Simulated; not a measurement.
Level of theory: DFT PBE, scalar-relativistic, plane waves, PAW. All cells share a 420 eV cutoff and Γ-centred k meshes spaced at most about 0.3 Å⁻¹ (about 0.25 or finer for metals, 2π included). Spin is collinear in cells that carry moments; the others ran without spin or lost their moments.

All energies are static (0 K, no zero-point motion).

Two relaxed structures of NbAgTe2Br3:

A. (parallel moments up to 0.5 μB)

```cif
data_structure
_symmetry_space_group_name_H-M 'Amm2'
_symmetry_Int_Tables_number 38
_cell_length_a 3.7781
_cell_length_b 8.8605
_cell_length_c 14.7705
_cell_angle_alpha 90.000
_cell_angle_beta 90.000
_cell_angle_gamma 90.000
_cell_volume 494.46
loop_
_atom_site_label
_atom_site_type_symbol
_atom_site_symmetry_multiplicity
_atom_site_Wyckoff_symbol
_atom_site_fract_x
_atom_site_fract_y
_atom_site_fract_z
_atom_site_occupancy
Nb1 Nb 2 a 0.00000 0.50000 0.65433 1
Ag1 Ag 2 a 0.00000 0.50000 0.44127 1
Te1 Te 4 e 0.50000 0.34493 0.76680 1
Br1 Br 2 a 0.00000 0.50000 0.27094 1
Br2 Br 4 d 0.00000 0.23249 0.04993 1
```

B. (no moments)

```cif
data_structure
_symmetry_space_group_name_H-M 'Pmm2'
_symmetry_Int_Tables_number 25
_cell_length_a 3.5872
_cell_length_b 10.4535
_cell_length_c 7.1051
_cell_angle_alpha 90.000
_cell_angle_beta 90.000
_cell_angle_gamma 90.000
_cell_volume 266.43
loop_
_atom_site_label
_atom_site_type_symbol
_atom_site_symmetry_multiplicity
_atom_site_Wyckoff_symbol
_atom_site_fract_x
_atom_site_fract_y
_atom_site_fract_z
_atom_site_occupancy
Nb1 Nb 1 d 0.50000 0.50000 0.82923 1
Ag1 Ag 1 b 0.00000 0.50000 0.49704 1
Te1 Te 1 a 0.00000 0.00000 0.99770 1
Te2 Te 1 b 0.00000 0.50000 0.11242 1
Br1 Br 2 h 0.50000 0.71424 0.68481 1
Br2 Br 1 a 0.00000 0.00000 0.34902 1
```

Task: Which form is favoured at zero pressure, and by what margin per atom?

Result: A is lower, by 237 meV/atom. A has space group Amm2 (No. 38), 35.3 Å³/atom and no gap on its mesh; B has space group Pmm2 (No. 25), 38.1 Å³/atom and no gap. Counting Br or Te atoms around Ag and Nb (for each partner element, those within 1.25 times its shortest distance or 1.15 times the sum of covalent radii, where it is the nearest in units of that sum or under 1.3; a plus sign parts groups by distance over the sum of covalent radii), A has Nb 6, Ag 3 and B has Nb 4, Ag 1+4. A holds Te–Te pairs (shortest 2.75 Å); in B the shortest Te–Te distance is 3.59 Å. Their magnetic states differ too, which can make part of the margin. Both come from invented guesses.

Weakly bound directions are ill-defined at this level, which has no dispersion term (Amm2, Pmm2), and this can change margins and order among such cells. Spin–orbit coupling, which can matter for Te, is left out. In Pmm2 an odd number of electrons in the primitive cell allows no gap without spin; a larger cell or a magnetic state could open one. A magnetic state wasn't ruled out in cells without spin, among them Pmm2. The magnetic state reached may not be the lowest. Cells relaxed within their symmetry can be saddle points. Some candidate types were left out of the draw beforehand, so a known form may be missing.
